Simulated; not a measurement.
The calculation used DFT PBE, scalar-relativistic, plane waves, PAW. All cells share a 420 eV cutoff and Γ-centred k meshes spaced at most about 0.3 Å⁻¹ (2π included). No spin polarisation.

All energies are static (0 K, no zero-point motion).

Compare these two cells of Al5InSb6, each relaxed at this level.

A.

```
Al In Sb
1.0
     4.45004    0.00000    0.00000
     0.00000    4.45004    0.00000
     0.00000    0.00000   18.85658
Al In Sb
5 1 6
Direct
  0.00000 0.00000 0.82656
  0.50000 0.50000 0.66319
  0.00000 0.00000 0.50000
  0.50000 0.50000 0.33681
  0.00000 0.00000 0.17344
  0.50000 0.50000 0.00000
  0.50000 0.00000 0.74483
  0.00000 0.50000 0.58159
  0.50000 0.00000 0.41841
  0.00000 0.50000 0.25517
  0.50000 0.00000 0.09279
  0.00000 0.50000 0.90721
```

B.

```
Al In Sb
1.0
     4.44951    0.00000    0.00000
    -2.22476    3.85339    0.00000
     0.00000    0.00000   21.79123
Al In Sb
5 1 6
Direct
  0.00000 0.00000 0.99736
  0.33333 0.66667 0.83342
  0.66667 0.33333 0.66947
  0.00000 0.00000 0.50563
  0.66667 0.33333 0.16145
  0.33333 0.66667 0.33232
  0.00000 0.00000 0.87360
  0.33333 0.66667 0.70968
  0.66667 0.33333 0.54567
  0.00000 0.00000 0.38259
  0.33333 0.66667 0.20122
  0.66667 0.33333 0.03758
```

Question: Which arrangement of the elements on these sites is preferred, and by what margin?

Answer: A is lower, by 5 meV/atom. The two share one framework of sites and differ in which element sits where. A has Al and In ordered on zinc blende sites, space group P-4m2 (No. 115), 31.1 Å³/atom and a gap of 0.88 eV on its mesh; B has Al and In ordered on zinc blende sites, space group P3m1 (No. 156), 31.1 Å³/atom and a gap of 0.68 eV. Counting Sb atoms around Al and In (those within 1.25 times the shortest such distance or 1.15 times the sum of covalent radii, 1.27 where that leaves under three), A and B both have Al 4, In 4. In A, Al on a site of symmetry 2mm has 4 Sb at 2.70–2.71 Å; around In lie 4 Sb at 2.83 Å; Sb on its first site is surrounded by 4 Al at 2.71 Å; 4 more sites not described. In B, Al on its first site has 4 Sb at 2.70–2.71 Å; around In lie 4 Sb at 2.79–2.86 Å; around Sb on its first site lie 4 Al at 2.70–2.71 Å; 9 more sites not described. Both come from invented guesses. Shaken at random and relaxed again, A came back.

These runs have no spin–orbit coupling, which can matter for Sb. Kohn–Sham gaps at this level usually fall short of measured ones. The missing spin–orbit coupling can work the other way here. Cells without such a test can be saddle points.
